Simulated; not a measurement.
Level of theory: DFT PBE, scalar-relativistic, plane waves, PAW. All cells share a 420 eV cutoff and Γ-centred k meshes spaced at most about 0.3 Å⁻¹ (about 0.25 or finer for metals, 2π included). No spin polarisation.

All energies are static (0 K, no zero-point motion).

Two forms of MgScC2N2 were relaxed alike.

1.

```
Mg Sc C N
1.0
     3.07986   -1.63356    0.00000
     3.07986    1.63356    0.00000
    -2.96359    0.00000    6.95750
Mg Sc C N
1 1 2 2
Cartesian
  0.0000 0.0000 0.0000
  1.5981 0.0000 3.4788
  -1.0493 0.0000 5.5898
  4.2455 0.0000 1.3677
  -0.2763 0.0000 4.5999
  3.4724 0.0000 2.3576
```

2.

```
Mg Sc C N
1.0
     3.75498   -1.70023    0.00000
     3.75498    1.70023    0.00000
    -2.08587    0.00000    5.43817
Mg Sc C N
1 1 2 2
Direct
  0.50000 0.50000 0.50000
  0.00000 0.00000 0.00000
  0.78700 0.78700 0.20345
  0.21300 0.21300 0.79655
  0.64129 0.64129 0.26361
  0.35871 0.35871 0.73639
```

Question: Which form is favoured at zero pressure, and by what margin per atom?

Answer: Cell 2 is lower, by 146 meV/atom. Cell 1 has space group C2/m (No. 12), 11.7 Å³/atom and no gap on its mesh; cell 2 has space group C2/m (No. 12), 11.6 Å³/atom and no gap. The shortest distance is 1.26 Å (C–N) in cell 1 and 1.26 Å (C–N) in cell 2. In cell 1, Mg has 6 C at 2.35–2.43 Å; around Sc lie 2 N at 2.18 Å, 4 N at 2.32 Å and 4 C at 2.70 Å; C is surrounded by 1 N at 1.26 Å, 3 Mg at 2.35–2.43 Å and 2 Sc at 2.70 Å; around N lie 1 C at 1.26 Å, 1 Sc at 2.18 Å and 2 Sc at 2.32 Å. In cell 2, around Mg lie 2 N at 2.02 Å, 4 C at 2.54 Å, 4 N at 3.06 Å, 2 C at 3.21 Å and 4 Sc at 3.37 Å; Sc has 4 N at 2.28 Å, 2 C at 2.31 Å, 4 C at 2.67 Å and 4 Mg at 3.37 Å; around C lie 1 N at 1.26 Å, 1 Sc at 2.31 Å, 2 Mg at 2.54 Å and 2 Sc at 2.67 Å; N has 1 C at 1.26 Å, 1 Mg at 2.02 Å and 2 Sc at 2.28 Å. Both come from invented guesses.

A magnetic state wasn't ruled out in cells without spin, among them C2/m at 11.7 Å³/atom, C2/m at 11.6 Å³/atom. Cells relaxed within their symmetry can be saddle points.
